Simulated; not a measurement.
System: CoF$_{2}$, 6 atoms in the cell.

```
Co F
1.0
     4.69500    0.00000    0.00000
     0.00000    4.69500    0.00000
     0.00000    0.00000    3.18000
Co F
2 4
Cartesian
  0.0000 0.0000 0.0000
  2.3475 2.3475 1.5900
  1.4226 1.4226 0.0000
  3.2724 3.2724 0.0000
  3.7701 0.9249 1.5900
  0.9249 3.7701 1.5900
```

All numbers below come from an electronic-structure code, PBE, plane waves, PAW datasets (generated soft set 1).

Cutoff 420 eV; k-mesh 4×4×6 Γ-centred; Fermi–Dirac smearing of 0.05 eV; starting moments Co1 3, Co2 -3 μB.

(1) How large is the gap on this mesh, is it direct, and where do the band edges lie (fractions of the reciprocal vectors of this cell)?

(2) List the levels near the gap for spin up at (0.000, 0.000, 0.000), (0.000, -0.500, 0.000), (0.000, -0.500, 0.333), (0.250, 0.250, 0.333), (0.250, -0.250, 0.000), (-0.500, -0.500, 0.000), (-0.500, -0.500, -0.500), in eV from the top of the valence band (v1 is the highest filled band, c1 the lowest empty one).

(3) List the levels near the gap for spin down at (0.000, 0.000, 0.000), (0.000, -0.500, 0.000), (0.000, -0.500, 0.333), (0.250, 0.250, 0.333), (0.250, -0.250, 0.000), (-0.500, -0.500, 0.000), (-0.500, -0.500, -0.500), in eV from the top of the valence band (v1 is the highest filled band, c1 the lowest empty one).

Answers

(1) 0.52 eV, indirect from (-0.500, -0.500, 0.000) to (-0.500, -0.500, -0.500); the smallest direct gap is 0.63 eV.

(2) 
```csv
k,v4,v3,v2,v1,c1,c2,c3
"(0.000, 0.000, 0.000)",-1.69,-1.30,-0.51,0.00,0.82,2.07,2.19
"(0.000, -0.500, 0.000)",-1.21,-1.06,-0.49,-0.20,0.76,1.88,2.15
"(0.000, -0.500, 0.333)",-1.58,-1.25,-0.14,-0.09,0.62,1.82,1.96
"(0.250, 0.250, 0.333)",-1.55,-1.21,-0.17,-0.08,0.62,1.67,1.90
"(0.250, -0.250, 0.000)",-1.59,-1.06,-0.43,-0.20,0.78,1.86,2.20
"(-0.500, -0.500, 0.000)",-1.72,-1.31,-0.37,0.00,0.79,1.50,2.20
"(-0.500, -0.500, -0.500)",-1.52,-1.18,-0.15,-0.11,0.52,1.74,1.81
```

(3) 
| k | v4 | v3 | v2 | v1 | c1 | c2 | c3 |
| --- | --- | --- | --- | --- | --- | --- | --- |
| (0.000, 0.000, 0.000) | -1.69 | -1.30 | -0.51 | 0.00 | 0.82 | 2.07 | 2.19 |
| (0.000, -0.500, 0.000) | -1.21 | -1.06 | -0.49 | -0.20 | 0.76 | 1.88 | 2.15 |
| (0.000, -0.500, 0.333) | -1.58 | -1.25 | -0.14 | -0.09 | 0.62 | 1.82 | 1.96 |
| (0.250, 0.250, 0.333) | -1.54 | -1.44 | -0.16 | -0.08 | 0.62 | 1.82 | 1.96 |
| (0.250, -0.250, 0.000) | -1.40 | -1.31 | -0.49 | 0.00 | 0.79 | 1.78 | 2.15 |
| (-0.500, -0.500, 0.000) | -1.72 | -1.31 | -0.37 | 0.00 | 0.79 | 1.50 | 2.20 |
| (-0.500, -0.500, -0.500) | -1.52 | -1.18 | -0.15 | -0.11 | 0.52 | 1.74 | 1.81 |

A gap read on the mesh is an upper bound of this method's gap, since the mesh can miss a band edge. The k-mesh is modest, so these values aren't fully converged in k. One magnetic order was tried; another may lie lower. Semilocal functionals give gaps that mostly lie well below measured ones.
